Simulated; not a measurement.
Input of a run:

input.yaml

```yaml
crystal:
  lattice:
    - [2.12754933, 0.0, 0.0]
    - [0.0, 3.17406294, 0.0]
    - [0.0, 0.0, 4.95098018]
  atoms:
    - { symbol: B, position: [0.0, 0.5, 0.0] }
    - { symbol: As, position: [0.5, 0.5, 0.5] }
hamiltonian:
  xc: pbesol
  pseudopotentials: { kind: paw }
  dispersion: d3bj
kpoints:
  mp_grid: { grid: [12, 8, 6] }
scf:
  occupations: { method: fermi_dirac, width: 0.05 }
output:
  forces: true
  stress: true
  eigenvalues: true
  write_density: true
  write_potential: true
  elf: true
  volumetric_format: npy
relax:
  f_tol: 0.01
  max_steps: 40
  cell: { stress_tol: 0.05 }
```

Potentials or basis: built-in PAW.

Launch:

```sh
$ dft run input.yaml --threads 2 --pin off --max-ram 5632MiB --backend cpu --events-out ev --progress --plain --runs-dir out
```

(1) What does it give for the relaxed volume?

(2) Predict the band gap on the k mesh.

(3) Predict the relaxed cell.

Results:

(1) 12.20 Å³/atom.

(2) none (metal or under the smearing width).

(3) a = 3.096 Å, b = 2.534 Å, c = 3.110 Å, α = 90.00°, β = 90.00°, γ = 90.00°.

Caveat: the volume moved by over 15 %; the PAW data sets come from PBE, with cores solved anew for the run's functional, which leaves a small shift of forces and pressure.

The PBEsol+D3(BJ) cell relaxation behind this (2 atoms in its input) needed 45 s of wall time on 2 threads of Arm Neoverse V2, with a peak memory of 0.36 GiB. The host was shared, so the time is rough. The program was a development build.
